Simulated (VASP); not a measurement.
Sc2C:

```xyz
3
Lattice="0.0000 2.8209 2.8209 2.8209 0.0000 2.8209 2.8209 2.8209 0.0000" Properties=species:S:1:pos:R:3 pbc="T T T"
Sc    4.2314    4.2314    4.2314
Sc    1.4105    1.4105    1.4105
C     0.0000    0.0000    0.0000
```

The cell was built by a generator and needn't be a form met in nature.

- Program: VASP 6.6.1
- Task: relaxation of cell and atoms
- Functional: PBEsol
- Potentials or basis: VASP PAW PBE potentials, release 64 (Sc_sv, C)
- Cutoff: 600 eV
- k mesh: 8 × 8 × 8
- Occupations: fermi-dirac, width 0.05 eV
- Spin: no spin polarisation

At the start: pressure -3.5 GPa; volume 14.97 Å³/atom.

Task: How do energy, volume and symmetry change on relaxing?

Result: Over 3 steps the energy falls by 4.9 meV/atom and the volume is 14.53 Å³/atom (-2.9 %); space group Fm-3m (No. 225, to 0.05 Å).

The path:
```
step  energy change (eV)  largest force (eV/Å)  pressure (GPa)  volume (Å³)
   1              0.0000                0.0000           -3.55        44.90
   2             -0.0087                0.0000            2.48        42.78
   3             -0.0148                0.0000            0.00        43.59
```

Final structure:
```cif
data_structure
_symmetry_space_group_name_H-M 'P 1'
_symmetry_Int_Tables_number 1
_cell_length_a 3.9504
_cell_length_b 3.9504
_cell_length_c 3.9504
_cell_angle_alpha 60.000
_cell_angle_beta 60.000
_cell_angle_gamma 60.000
_cell_volume 43.59
loop_
_atom_site_label
_atom_site_type_symbol
_atom_site_fract_x
_atom_site_fract_y
_atom_site_fract_z
_atom_site_occupancy
Sc1 Sc 0.75000 0.75000 0.75000 1
Sc2 Sc 0.25000 0.25000 0.25000 1
C1 C 0.00000 0.00000 0.00000 1
```

Caveat: the PAW data sets were made with another functional, which shifts forces and pressure a little.

The PBEsol cell relaxation behind this (3 atoms in its input) took 61 s on one MPI rank of Intel Xeon Platinum 8488C (Sapphire Rapids). The command was `mpirun -np 1 vasp_std > vasp.out`. The host was shared with other jobs.
